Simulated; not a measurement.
All numbers below come from DFT PBE, scalar-relativistic, plane waves, PAW, and for the lanthanide a 4f-in-core norm-conserving potential. Cutoff 630 eV, Γ-centred meshes of about 0.25 Å⁻¹ or finer for metals and 0.3 Å⁻¹ for insulators (2π included), Gaussian smearing. No spin polarisation.

This relaxed DyAs4Os cell comes from a structure search over trial cells.

```xyz
6
Lattice="4.0929 0.0000 0.0000 0.0000 4.0929 0.0000 0.0000 0.0000 7.5522" Properties=species:S:1:pos:R:3 pbc="T T T"
Dy    0.0000    0.0000    0.0000
As    2.0464    0.0000    5.3588
As    0.0000    2.0464    2.1935
As    2.0464    0.0000    2.1935
As    0.0000    2.0464    5.3588
Os    2.0464    2.0464    3.7761
```

Task: Is it a true minimum?

Result: As far as tested, yes. The phonons on a 2×2×1 q mesh of the computed 6-atom cell show no imaginary mode. (Phonon run: 8×8×4 k mesh, Gaussian smearing of 0.10 eV.) The optical modes at Γ run from 71 to 204 cm⁻¹, and the highest mode on the mesh lies at 218 cm⁻¹. Dy is surrounded by 8 As at 3.00 Å; around As lie 2 Os at 2.59 Å, 4 As at 2.89 Å, 2 Dy at 3.00 Å and 1 As at 3.17 Å; around Os lie 8 As at 2.59 Å.

Spin–orbit coupling, which can matter for Os, is left out. Phonons of metals hang on the k mesh and the smearing.

The lanthanide is trivalent by construction, without f bands, f moments or other valences.

Wall-clock times, where recorded: PBE cell relaxation (6 atoms), 2.2 min on one thread; PBE phonon run, 13 min on 3 threads. They ran on Arm Neoverse V2. Launch command of the longer: `dft run input.yaml --threads 3 --pin off --max-ram 8448MiB --backend cpu --events-out ev --progress --plain --runs-dir out`. The times give a sense of scale, and aren't a controlled comparison. The hosts were shared, and the program was a development build.
